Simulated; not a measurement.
Relaxing manganese (A15)

Method: DFT, RPBE, plane waves (420 eV) with PAW, scalar-relativistic. (PAW data from PBE, frozen cores regenerated.)

k-point mesh 6×6×6, Fermi-Dirac smearing 0.1 eV, no spin polarisation. Cell and atoms relax.

Starting structure:

```
Mn
1.0
     4.54677    0.00000    0.00000
     0.00000    4.54677    0.00000
     0.00000    0.00000    4.54677
Mn
8
Direct
  0.00000 0.00000 0.00000
  0.50000 0.50000 0.50000
  0.25000 0.00000 0.50000
  0.75000 0.00000 0.50000
  0.50000 0.25000 0.00000
  0.50000 0.75000 0.00000
  0.00000 0.50000 0.25000
  0.00000 0.50000 0.75000
```

**Question.** What cell does the relaxation end in?

**Answer.** Pm-3n with a = 4.450 Å; 11.02 Å³ per atom against 11.75 at the start (-6.2 %).

**Question.** How much energy does the relaxation gain?

**Answer.** 35.0 meV per atom.

Path of the relaxation (the plane waves are chosen anew near the end, which can shift the energy a little):

| step | E − E(final) (meV/atom) | V (Å³/atom) | P (GPa) | max force (eV/Å) |
| --- | --- | --- | --- | --- |
| 0 | 34.95 | 11.750 | -14.47 | 0.000 |
| 1 | 1.32 | 11.169 | -3.42 | 0.000 |
| 2 | -0.35 | 11.000 | 0.43 | 0.000 |
| 3 | -0.37 | 11.018 | 0.00 | 0.000 |
| 4 | 0.00 | 11.018 | 0.03 | 0.000 |

Spin polarisation is off here; a magnetic state may lie lower.

The RPBE relaxation behind this (8 atoms in its input) took 11 s of wall time on 4 threads of Arm Neoverse V1, with a peak memory of 0.52 GiB. Command: `dft run input.yaml --threads 4 --pin off --max-ram 8192MiB --backend cpu --events-out ev --progress --plain --runs-dir out`. The host was shared, and the program was a development build.
